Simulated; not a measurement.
A LiCaGaSi cell: elements on a bcc lattice, relaxed.

```
Li Si Ca Ga
1.0
     7.05280   -0.44795    0.09384
    -0.47297    6.71342   -0.00877
     0.06444   -0.05038    7.18331
Li Si Ca Ga
4 4 4 4
Direct
  0.96930 0.19788 0.63049
  0.31445 0.97717 0.37008
  0.36026 0.37581 0.94546
  0.34996 0.32920 0.57362
  0.14636 0.29723 0.28909
  0.00279 0.23911 0.98597
  0.67272 0.13365 0.94301
  0.47532 0.69365 0.55032
  0.27907 0.89594 0.86870
  0.70416 0.37660 0.30212
  0.81735 0.90387 0.27730
  0.76353 0.62706 0.82212
  0.05452 0.61104 0.12002
  0.60488 0.06535 0.60527
  0.09479 0.62210 0.51319
  0.40779 0.63290 0.20747
```

Theory: DFT PBE, scalar-relativistic, plane waves, PAW.

Settings: cutoff 420 eV, Γ-centred mesh 6×5×5 on the computed 16-atom cell, Gaussian smearing of 0.10 eV; no spin polarisation.

Task: Describe its local order.

Result: Counting as bonded all pairs within 1.2 times the summed covalent radii:

```tsv
atom → neighbour	mean count	mean length (Å)	spread (Å)
Ca → Ca	3.50	3.79	0.24
Ca → Ga	3.50	3.13	0.16
Ca → Li	3.00	3.46	0.18
Ca → Si	3.25	3.20	0.13
Ga → Ca	3.50	3.13	0.16
Ga → Ga	1.00	2.71	0.14
Ga → Li	2.00	2.75	0.14
Ga → Si	2.00	2.64	0.09
Li → Ca	3.00	3.46	0.18
Li → Ga	2.00	2.75	0.14
Li → Li	1.50	2.73	0.03
Li → Si	1.75	2.62	0.09
Si → Ca	3.25	3.20	0.13
Si → Ga	2.00	2.64	0.09
Si → Li	1.75	2.62	0.09
Si → Si	1.00	2.40	0.03
```

Angles between all pairs of such bonds at an atom (mean ± spread): 95 ± 35° at Ca, 98 ± 31° at Ga, 98 ± 33° at Li, 98 ± 32° at Si.

Task: Does it have a gap?

Result: It has no gap on the mesh. Levels at Γ next to the Fermi level (eV from it): -1.52, -1.25, -1.04, -0.75, -0.30, -0.02, 0.20, 1.01, 1.31, 1.51, 1.67, 2.13. It lies 0.29 eV/atom below the elements' standard states (static lattices, no corrections for gases).

The final mesh leaves forces up to 0.15 eV/Å and stresses up to 0.3 GPa: the relaxation ran on a coarser mesh, so the cell's shape, its bonds and its energy belong partly to that mesh.

The relaxation stopped before its thresholds.

Cost: 2 runs of about 11 core-minutes in all (earlier runs that led there not counted), on Intel Xeon 6975P-C (Granite Rapids) (shared hosts).